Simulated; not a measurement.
# An added Te started as a split pair with a Te atom in zincblende CdTe, 65 atoms, charge 0

All numbers come from an electronic-structure code (PAW, plane waves, no spin–orbit coupling) at the single k point (¼, ¼, ¼) without its symmetry partners. The atoms were relaxed with PBEsol in a fixed cell; other functionals are single points on those atoms unless said otherwise. The valence top and gap of the host come from its small cell on a dense mesh, with the band extrema sought between the mesh points, lined up by the mean potential, PBEsol gap 0.65 eV, HSE06 gap 1.62 eV.

Cell: a = 12.979 Å, b = 12.979 Å, c = 12.979 Å, α = 90.00°, β = 90.00°, γ = 90.00°.

Nearest atoms after relaxation, from the placed atom (for vacancies from the middle of the vacant sites): Cd at 2.72 Å, Te at 2.81 Å, Cd at 3.12 Å, Cd at 3.13 Å, Te at 3.27 Å.

Chemical potentials μ are those of reference phases of the elements at zero temperature by the same functional (the usual solids, diamond for C, grey Sn, and the molecules H2, N2, O2, F2, Cl2, Br2 and S8).

```csv
functional,E(defect) − E(host) − Σ nμ + q·E_VBM (eV),monopole (eV),alignment (eV),formation energy at E_F = VBM (eV),moment (μB),"wall time, shared host"
PBEsol,1.84,0.00,0.00,1.84,0 (no spin),14 s on NVIDIA H100 (relaxation)
HSE06,2.22,0.00,0.00,2.22,0 (no spin),81 s on NVIDIA H100
```

HSE06 one-electron levels near the gap (the ten most localised at most), from the host's valence top:

```tsv
level (eV)	spin	filling	atoms sharing it	element of the atom with most weight
-0.29	both	2.00	15.1	Te
-0.15	both	2.00	46.9	spread
-0.11	both	2.00	37.3	spread
-0.02	both	2.00	10.8	Te
0.31	both	2.00	5.6	Te
```

All elements are taken at their own reference at once; growth conditions shift these energies, within the limits that competing phases set.

One k point and a cell of this size can leave errors of several tenths of an eV in such numbers.
